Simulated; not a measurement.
Computed with DFT PBE, scalar-relativistic, plane waves, PAW. Settings: cutoff 420 eV, Γ-centred meshes spaced at most about 0.3 Å⁻¹, and about 0.25 Å⁻¹ or finer for metals (2π included), Gaussian smearing. No spin polarisation.

Temperature and zero-point effects are left out.

Problem. Order these relaxed structures of Cs3Pt by energy, lowest first, with the energy over the lowest of them.
A.

```xyz
4
Lattice="-3.7475 3.7475 3.7475 3.7475 -3.7475 3.7475 3.7475 3.7475 -3.7475" Properties=species:S:1:pos:R:3 pbc="T T T"
Cs    3.7475    0.0000    0.0000
Cs    0.0000    3.7475    0.0000
Cs    0.0000    0.0000    3.7475
Pt    0.0000    0.0000    0.0000
```

B.

```xyz
8
Lattice="4.4806 2.5869 7.8980 -4.4806 2.5869 7.8980 0.0000 -5.1737 7.8980" Properties=species:S:1:pos:R:3 pbc="T T T"
Cs   -1.0323    2.5869   13.8214
Cs   -1.7242   -2.1874   13.8214
Cs    2.7564   -0.3995   13.8214
Cs    1.0323   -2.5869    9.8724
Cs    1.7242    2.1874    9.8724
Cs   -2.7564    0.3995    9.8724
Pt    0.0000    0.0000    0.0000
Pt    0.0000    0.0000   11.8469
```

C.

```xyz
4
Lattice="6.3695 0.0000 0.0000 -3.1848 5.5162 0.0000 0.0000 0.0000 6.9723" Properties=species:S:1:pos:R:3 pbc="T T T"
Cs    0.0000    0.0000    3.4862
Cs    0.0000    3.6774    0.0000
Cs    3.1848    1.8387    0.0000
Pt    0.0000    0.0000    0.0000
```

Solution. B (0 meV/atom), C (48 meV/atom), A (381 meV/atom). Forms: B AlF3 type, R-3c; C Li3N type, P6/mmm; A Im-3m. Counting all near atoms (those within 1.25 times the shortest distance at each site; a slash parts the counts of unlike sites): B has Cs 2, Pt 6; C has Cs 2/6, Pt 8; A has Cs 6, Pt 6. All come from invented guesses.

These runs have no spin–orbit coupling, which can matter for Pt. Cells relaxed within their symmetry can be saddle points. Some structure types and database cells were kept out of the candidates from the start, so a known form may be missing.
